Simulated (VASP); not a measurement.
Wanted: the native input for a VASP 6.6.1 run.

- Task: work function
- Functional: PBE
- Potentials or basis: VASP PAW PBE potentials, release 64 (Na_pv, F)
- Cutoff: 520 eV
- k mesh: 8 × 6 × 1
- Occupations: gaussian, width 0.03 eV
- Spin: no spin polarisation
- Dipole correction: yes
- Further INCAR settings: ALGO = Normal; EDIFF = 1e-06

The structure of NaF lies in POSCAR:

```
NaF
1.0
    3.3190602400      0.0000000000      0.0000000000
    0.0000000000      4.6938600000      0.0000000000
    0.0000000000      0.0000000000     25.6167459100
Na F
8 8
Direct
    0.0000000000      0.0000000000      0.2732587500
    0.5000000000      0.5000000000      0.3380436600
    0.0000000000      0.0000000000      0.4028246100
    0.5000000000      0.5000000000      0.4676095200
    0.0000000000      0.0000000000      0.5323904800
    0.5000000000      0.5000000000      0.5971753900
    1.0000000000      0.0000000000      0.6619563400
    0.5000000000      0.5000000000      0.7267412500
    0.0000000000      0.5000000000      0.2732587500
    0.5000000000      0.0000000000      0.3380436600
    0.0000000000      0.5000000000      0.4028246100
    0.5000000000      0.0000000000      0.4676095200
    0.0000000000      0.5000000000      0.5323904800
    0.5000000000      0.0000000000      0.5971753900
    1.0000000000      0.5000000000      0.6619563400
    0.5000000000      0.0000000000      0.7267412500
```

The cell was built by a generator and needn't be a form met in nature.

One way to write it, as run:

INCAR

```
ALGO = Normal
DIPOL = 0.5 0.5 0.500
EDIFF = 1E-6
ENCUT = 520
GGA = PE
IDIPOL = 3
ISIF = 2
ISMEAR = 0
KPAR = 4
LASPH = True
LCHARG = True
LDIPOL = True
LREAL = False
LVACPOTAV = True
LVHAR = True
LWAVE = False
NELM = 80
PREC = Accurate
SIGMA = 0.03
```

KPOINTS

```
k-points
0
Gamma
  8 6 1
```

Potentials or basis: VASP PAW PBE potentials, release 64 (Na_pv, F).

Run with:

```bash
$ cat potpaw_PBE.64/Na_pv/POTCAR potpaw_PBE.64/F/POTCAR > POTCAR
$ mpirun -np 4 vasp_std > vasp.out
```

Results of the run:

```yaml
Largest_force: 0.319 eV/Å
Band_gap_on_the_k_mesh: 4.61 eV, direct
Ionisation_potential_of_the_upper_face: 5.95 eV
```

It took 9 min on 4 MPI ranks on Intel(R) Xeon(R) Platinum 8375C CPU @ 2.90GHz (Ice Lake), with other jobs on the host, peak memory 0.68 GiB a rank.
